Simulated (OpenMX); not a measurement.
The system is GaF.

```
Ga F
1.0
     2.88766    0.00000    0.00000
     0.00000    2.88766    0.00000
     0.00000    0.00000    3.91613
Ga F
1 1
Cartesian
  0.0000 0.0000 0.0000
  1.4438 1.4438 1.9581
```

The cell was built by a generator and needn't be a form met in nature.

Base run:

* Program: OpenMX 3.8.5
* Functional: PBE
* Dispersion: D3
* Potentials or basis: OpenMX 2013 PBE set, Ga7.0-s3p2d2, F6.0-s2p2d1, grid cutoff 500 Ry
* k mesh: 7 × 7 × 5
* Occupations: fermi-dirac, width 0.05 eV
* Spin: no spin polarisation

Its results: band gap on the k mesh 0.78 eV, indirect (least direct gap 1.98 eV); pressure -3.0 GPa.

Task: After a change of settings the same cell gave: band gap on the k mesh 0.78 eV, indirect (least direct gap 1.98 eV); pressure -5.0 GPa. Which change was it?
A. dispersion from D3 to none
B. dispersion from D3 to D4
C. dispersion from D3 to D3(BJ)

Result: B.

Caveats: an odd mesh through Γ misses points on the zone boundary, where band edges often lie; the basis of atomic orbitals isn't converged, which shifts pressures, moduli and gaps.

Not every run made on this cell is shown here.

Wall times with 2 atoms in the input: PBE single point, 1.7 min; PBE+D4 single point, 1.7 min; PBE+D3 single point, 1.7 min; PBE+D3(BJ) single point, 1.8 min. They ran on one thread of Intel Xeon 6975P-C (Granite Rapids). The times give a sense of scale, and aren't a controlled comparison. The hosts were shared with other jobs, which can slow a run.
